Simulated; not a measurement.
Input, command and steps of a relaxation.

```yaml
crystal:
  lattice:
    - [4.3125801785, 0.0, 0.0]
    - [-2.1562900893, 3.7348039905, 0.0]
    - [0.0, 0.0, 4.5514808574]
  atoms:
    - { symbol: Li, position: [0.0, 0.0, 0.0] }
    - { symbol: Sc, position: [0.0, 0.0, 0.5] }
    - { symbol: Sc, position: [0.3333333333, 0.6666666667, 0.0] }
    - { symbol: Sc, position: [0.6666666667, 0.3333333333, 0.0] }
basis:
  ecutwfc: 420
kpoints:
  mp_grid: { grid: [6, 6, 4] }
hamiltonian:
  xc: pbe
scf:
  occupations: { method: gaussian, width: 0.1 }
  lower_state_search: "off"
output:
  forces: true
  stress: true
  eigenvalues: true
relax:
  adjacent_minimum: "off"
  f_tol: 0.04
  max_steps: 70
  cell: { stress_tol: 0.4 }
```

```bash
dft run input.yaml --threads 1 --pin off --max-ram 2560MiB --backend cpu --events-out ev --progress --plain --runs-dir out
```

All numbers below come from DFT PBE, scalar-relativistic, plane waves, PAW.

Of 9 frames 8 are shown, positions in Å and forces in eV/Å; the SCF threshold varies from step to step. Steps run on the plane waves of an earlier cell, with a Pulay correction in the pressure. The basis is chosen afresh for the last frame, the zero of the energies, and at times for earlier ones too; energy and pressure step there, also at an unchanged geometry. Here that happened at step 7 (-5 meV/atom, 0.4 GPa); the frames before carry an error of that size.

```xyz
4
Lattice="4.3126 0.0000 0.0000 -2.1563 3.7348 0.0000 0.0000 0.0000 4.5515" Properties=species:S:1:pos:R:3:forces:R:3 pbc="T T T" step=1 free_energy_over_end_meV_per_atom=499.24 pressure_GPa=21.40
Li    0.0000    0.0000    0.0000    0.0000    0.0000    0.0000
Sc    0.0000    0.0000    2.2757    0.0000    0.0000    0.0000
Sc    0.0000    2.4899    0.0000    0.0000    0.0000    0.0000
Sc    2.1563    1.2449    0.0000    0.0000    0.0000    0.0000
4
Lattice="4.5228 0.0000 0.0000 -2.2614 3.9169 0.0000 0.0000 0.0000 4.6357" Properties=species:S:1:pos:R:3:forces:R:3 pbc="T T T" step=2 free_energy_over_end_meV_per_atom=236.17 pressure_GPa=12.16
Li    0.0000    0.0000    0.0000    0.0000    0.0000    0.0000
Sc    0.0000    0.0000    2.3179    0.0000    0.0000    0.0000
Sc    0.0000    2.6112    0.0000    0.0000    0.0000    0.0000
Sc    2.2614    1.3056    0.0000    0.0000    0.0000    0.0000
4
Lattice="4.7363 0.0000 0.0000 -2.3682 4.1018 0.0000 0.0000 0.0000 4.6714" Properties=species:S:1:pos:R:3:forces:R:3 pbc="T T T" step=3 free_energy_over_end_meV_per_atom=81.51 pressure_GPa=5.91
Li    0.0000    0.0000    0.0000    0.0000    0.0000    0.0000
Sc    0.0000    0.0000    2.3357    0.0000    0.0000    0.0000
Sc    0.0000    2.7345    0.0000    0.0000    0.0000    0.0000
Sc    2.3682    1.3673    0.0000    0.0000    0.0000    0.0000
4
Lattice="4.9466 0.0000 0.0000 -2.4733 4.2839 0.0000 0.0000 0.0000 4.6736" Properties=species:S:1:pos:R:3:forces:R:3 pbc="T T T" step=4 free_energy_over_end_meV_per_atom=13.55 pressure_GPa=1.42
Li    0.0000    0.0000    0.0000    0.0000    0.0000    0.0000
Sc    0.0000    0.0000    2.3368    0.0000    0.0000    0.0000
Sc    0.0000    2.8559    0.0000    0.0000    0.0000    0.0000
Sc    2.4733    1.4280    0.0000    0.0000    0.0000    0.0000
4
Lattice="5.0357 0.0000 0.0000 -2.5178 4.3610 0.0000 0.0000 0.0000 4.6549" Properties=species:S:1:pos:R:3:forces:R:3 pbc="T T T" step=5 free_energy_over_end_meV_per_atom=6.22 pressure_GPa=-0.10
Li    0.0000    0.0000    0.0000    0.0000    0.0000    0.0000
Sc    0.0000    0.0000    2.3274    0.0000    0.0000    0.0000
Sc    0.0000    2.9073    0.0000    0.0000    0.0000    0.0000
Sc    2.5178    1.4537    0.0000    0.0000    0.0000    0.0000
4
Lattice="5.0459 0.0000 0.0000 -2.5230 4.3699 0.0000 0.0000 0.0000 4.6051" Properties=species:S:1:pos:R:3:forces:R:3 pbc="T T T" step=6 free_energy_over_end_meV_per_atom=5.51 pressure_GPa=-0.06
Li    0.0000    0.0000    0.0000    0.0000    0.0000    0.0000
Sc    0.0000    0.0000    2.3025    0.0000    0.0000    0.0000
Sc    0.0000    2.9133    0.0000    0.0000    0.0000    0.0000
Sc    2.5230    1.4566    0.0000    0.0000    0.0000    0.0000
4
Lattice="5.0459 0.0000 0.0000 -2.5230 4.3699 0.0000 0.0000 0.0000 4.6051" Properties=species:S:1:pos:R:3:forces:R:3 pbc="T T T" step=7 free_energy_over_end_meV_per_atom=0.44 pressure_GPa=0.33
Li    0.0000    0.0000    0.0000    0.0000    0.0000    0.0000
Sc    0.0000    0.0000    2.3025    0.0000    0.0000    0.0000
Sc    0.0000    2.9133    0.0000    0.0000    0.0000    0.0000
Sc    2.5230    1.4566    0.0000    0.0000    0.0000    0.0000
4
Lattice="5.0706 0.0000 0.0000 -2.5353 4.3913 0.0000 0.0000 0.0000 4.5923" Properties=species:S:1:pos:R:3:forces:R:3 pbc="T T T" step=9 free_energy_over_end_meV_per_atom=0.00 pressure_GPa=0.02
Li    0.0000    0.0000    0.0000    0.0000    0.0000    0.0000
Sc    0.0000    0.0000    2.2962    0.0000    0.0000    0.0000
Sc    0.0000    2.9275    0.0000    0.0000    0.0000    0.0000
Sc    2.5353    1.4638    0.0000    0.0000    0.0000    0.0000
```

The start puts this composition into another compound's structure type, which needn't suit it. The cell swells from 18.3 to 25.6 Å³ an atom, so the end can be far from any stable crystal. At the end the space group is P6/mmm (tolerance 0.05 Å).

The run took 24 s on 1 thread of Arm Neoverse V2, on a shared host, peak memory 0.37 GiB.

The k mesh is coarse.